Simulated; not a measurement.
**How far is this TbO from the hull?**

These are results of DFT PBE, scalar-relativistic, plane waves, PAW, and for the lanthanide a 4f-in-core norm-conserving potential, not measurements. All cells share a 690 eV cutoff and Γ-centred k meshes spaced at most about 0.3 Å⁻¹ (about 0.25 or finer for metals, 2π included). No spin polarisation.

The zero of energy is the elements' standard structures at the same level (O₂ as a molecule); no fitted shifts are applied.

These are static total energies at zero pressure. In TbO Fm-3m an odd number of valence electrons (the lanthanide is held trivalent, its 4f shell in the core) allows no gap without spin; another valence of the lanthanide, a larger cell or a magnetic state could open one.

The competitors are the elements and 3 reference phases of this chemical system (from databases or known types: Tb11O20, Tb2O3, TbO2), relaxed at the same level; other known phases may be missing.

The candidate was reached from: MgSe type (Fm-3m).

```
CELL_PARAMETERS angstrom
0.00000 2.42193 2.42193
2.42193 0.00000 2.42193
2.42193 2.42193 0.00000
ATOMIC_POSITIONS crystal
Tb 0.00000 0.00000 0.00000
O 0.50000 0.50000 0.50000
```

Q: Where does it stand against these competitors?

A: Not stable. Its formation energy is -2.763 eV/atom. The lowest competing mixture at this composition is this:

```tsv
phase	space group	source	share of atoms	ΔE_f (eV/atom)
Tb	-	element	0.1667	0.000
Tb2O3	Ia-3 (No. 206)	COD	0.8333	-3.543
```

The mixture lies at -2.952 eV/atom, and the candidate lies 189 meV/atom above it (190 meV/atom from unrounded values). The candidate matches no cell in the subsets of the Crystallography Open Database and the Materials Project at hand. It is metastable at best. Whether it is a true minimum wasn't tested by phonons. It has the rock salt type.

The lanthanide is trivalent by construction, without f bands, f moments or other valences. The reference runs of the other elements, and any phases without the lanthanide, used 420 eV, which shifts energies against them by under 10 meV/atom. The lanthanide's reference is the lowest of its hcp, dhcp and fcc cells.
